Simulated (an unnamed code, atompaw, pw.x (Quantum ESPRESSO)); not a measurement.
# pw.x on fcc Pd: one setting changed

Potential: PAW, atompaw 4.2.0.5, LDA (PW92); core [Ar] 3d10, reference 4s2 4p6 4d9 5s1 5p0; waves: 4s (bound): rc 1.50 bohr; 5s (bound): rc 1.50 bohr; 4p (bound): rc 1.80 bohr; 5p (bound, empty): rc 2.35 bohr; 4d (bound): rc 1.90 bohr; 4d channel at 1.8 Ry: rc 2.35 bohr; local part: bessel scheme, radius 1.60 bohr; core correction: smooth core density matched at 1.80 bohr; augmentation: gaussian compensation charge, radius 1.75 bohr; PAW radius 2.35 bohr; waves and projectors: custom rrkj vanderbiltortho.

The reference run (k-mesh 15³, cutoffs 85/850 Ry, Fermi–Dirac 0.01 Ry, mixing_beta 0.4, conv_thr 1e-9, no spin) gives 0.59 GPa at 14.233 Å³/atom, where all-electron LAPW gives -0.81 GPa. This run, with its own iteration cap, changes input_dft to sla+noc, a wrong or extreme entry chosen on purpose.

```
&control
  calculation='scf', prefix='x', pseudo_dir='./', outdir='./tmp', tstress=.true., disk_io='none'
/
&system
  ibrav=0, nat=1, ntyp=1, ecutwfc=85, ecutrho=850, nbnd=17,
  occupations='smearing', smearing='fd', degauss=0.01, input_dft='sla+noc'
/
&electrons
  conv_thr=1e-09, mixing_beta=0.4, electron_maxstep=70
/
ATOMIC_SPECIES
Pd 1.0 Pd.UPF
CELL_PARAMETERS angstrom
  0.00000000 1.92348506 1.92348506
  1.92348506 0.00000000 1.92348506
  1.92348506 1.92348506 0.00000000
ATOMIC_POSITIONS crystal
Pd 0.0000 0.0000 0.0000
K_POINTS automatic
15 15 15 0 0 0
```

```bash
pw.x < Pd.scf.in > Pd.scf.out
```

**Question.** How does the run end?

**Answer.** It converges in 11 iterations; the free energy moves by +118.70 eV/atom and the pressure by +10.25 GPa. The functional is no longer that of the file, so the result is not meaningful.

```
Exchange-correlation= SLA+NOC
     Message from routine setup:
     using ibrav=0 with symmetry is DISCOURAGED, use correct ibrav instead
     lattice parameter (alat)  =       5.1405  a.u.
     unit-cell volume          =      96.0490 (a.u.)^3
     number of electrons       =        18.00
     number of Kohn-Sham states=           17
     kinetic-energy cutoff     =      85.0000  Ry
     charge density cutoff     =     850.0000  Ry
     scf convergence threshold =      1.0E-09
     Exchange-correlation= SLA+NOC
     number of k points=   120  Fermi-Dirac smearing, width (Ry)=  0.0100
     iteration #  1     ecut=    85.00 Ry     beta= 0.40
     total energy              =    -493.76055569 Ry
     estimated scf accuracy    <       0.22573586 Ry
     iteration #  2     ecut=    85.00 Ry     beta= 0.40
     total energy              =    -493.79046031 Ry
     estimated scf accuracy    <       0.00798420 Ry
     iteration #  3     ecut=    85.00 Ry     beta= 0.40
     total energy              =    -493.79144686 Ry
     estimated scf accuracy    <       0.00056116 Ry
     iteration #  4     ecut=    85.00 Ry     beta= 0.40
     total energy              =    -493.79152240 Ry
     estimated scf accuracy    <       0.00009705 Ry
     iteration #  5     ecut=    85.00 Ry     beta= 0.40
     total energy              =    -493.79152461 Ry
     estimated scf accuracy    <       0.00001528 Ry
     iteration #  6     ecut=    85.00 Ry     beta= 0.40
     total energy              =    -493.79152525 Ry
     estimated scf accuracy    <       0.00000012 Ry
     iteration #  7     ecut=    85.00 Ry     beta= 0.40
     total energy              =    -493.79152531 Ry
     estimated scf accuracy    <       0.00000003 Ry
     iteration #  8     ecut=    85.00 Ry     beta= 0.40
     total energy              =    -493.79152533 Ry
     estimated scf accuracy    <       0.00000015 Ry
     iteration #  9     ecut=    85.00 Ry     beta= 0.40
     total energy              =    -493.79152533 Ry
     estimated scf accuracy    <       0.00000001 Ry
     iteration # 10     ecut=    85.00 Ry     beta= 0.40
     total energy              =    -493.79152533 Ry
     estimated scf accuracy    <          2.6E-09 Ry
     iteration # 11     ecut=    85.00 Ry     beta= 0.40
     the Fermi energy is    21.4890 ev
!    total energy              =    -493.79152533 Ry
     estimated scf accuracy    <          8.4E-10 Ry
     smearing contrib. (-TS)   =      -0.00713627 Ry
     convergence has been achieved in  11 iterations
          total   stress  (Ry/bohr**3)                   (kbar)     P=      108.43
     Message from routine punch:
     Nothing written, as per user request (disk_io='none')
```

The run took about 34 s on one core of a shared host (AMD EPYC 7R13 Processor, 48 threads, 185 GiB, load 18).

Quantum ESPRESSO was version 7.5.
